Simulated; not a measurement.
The calculation used DFT PBE, scalar-relativistic, plane waves, PAW. All cells share a 420 eV cutoff and Γ-centred k meshes spaced at most about 0.3 Å⁻¹ (about 0.25 or finer for metals, 2π included). No spin polarisation.

All energies are static (0 K, no zero-point motion).

Two relaxed structures of Si2As3:

A.

```yaml
crystal:
  lattice:
    - [1.84828, 1.06711, 7.89251]
    - [-1.84828, 1.06711, 7.89251]
    - [0.00000, -2.13422, 7.89251]
  atoms:
    - { symbol: Si, position: [0.40149, 0.40149, 0.40149] }
    - { symbol: Si, position: [0.59851, 0.59851, 0.59851] }
    - { symbol: As, position: [0.78840, 0.78840, 0.78840] }
    - { symbol: As, position: [0.21160, 0.21160, 0.21160] }
    - { symbol: As, position: [0.00000, 0.00000, 0.00000] }
```

B.

```yaml
crystal:
  lattice:
    - [3.67991, 0.00000, 0.00000]
    - [-1.83995, 3.18689, 0.00000]
    - [0.00000, 0.00000, 22.71643]
  atoms:
    - { symbol: Si, position: [0.00000, 0.00000, 0.74629] }
    - { symbol: Si, position: [0.00000, 0.00000, 0.64222] }
    - { symbol: Si, position: [0.00000, 0.00000, 0.25371] }
    - { symbol: Si, position: [0.00000, 0.00000, 0.35778] }
    - { symbol: As, position: [0.33333, 0.66667, 0.03019] }
    - { symbol: As, position: [0.66667, 0.33333, 0.96981] }
    - { symbol: As, position: [0.33333, 0.66667, 0.79499] }
    - { symbol: As, position: [0.33333, 0.66667, 0.59354] }
    - { symbol: As, position: [0.66667, 0.33333, 0.20501] }
    - { symbol: As, position: [0.66667, 0.33333, 0.40646] }
```

Question: Which form is favoured at zero pressure, and by what margin per atom?

Answer: B is lower, by 202 meV/atom. A has the tetradymite type, space group R-3m (No. 166), 18.7 Å³/atom and no gap on its mesh; B has space group P-3m1 (No. 164), 26.6 Å³/atom and a gap of 1.00 eV. Counting As atoms around Si (those within 1.25 times the shortest such distance or 1.15 times the sum of covalent radii, 1.27 where that leaves under three), A has Si 6 and B has Si 3. B holds Si–Si pairs (shortest 2.36 Å) and As–As nets (shortest 2.53 Å); in A the shortest Si–Si distance is 3.70 Å and the shortest As–As distance is 3.01 Å. In A, Si is surrounded by 3 As at 2.48 Å and 3 As at 2.68 Å; As on a site of symmetry 3m has 3 Si at 2.48 Å; As on a site of symmetry -3m has 6 Si at 2.68 Å. In B, around Si on its first site lie 1 Si at 2.36 Å and 3 As at 2.40 Å; around Si on its second site lie 1 Si at 2.36 Å and 3 As at 2.40 Å; around As on its first site lie 3 As at 2.53 Å; 2 more sites not described. Both come from invented guesses.

No dispersion correction is applied, so the spacing and binding between layers, chains or molecules are poorly described (P-3m1), and this can change margins and order among such cells. Kohn–Sham gaps at this level usually fall short of measured ones. In R-3m an odd number of electrons in the primitive cell allows no gap without spin; a larger cell or a magnetic state could open one. Cells relaxed within their symmetry can be saddle points.
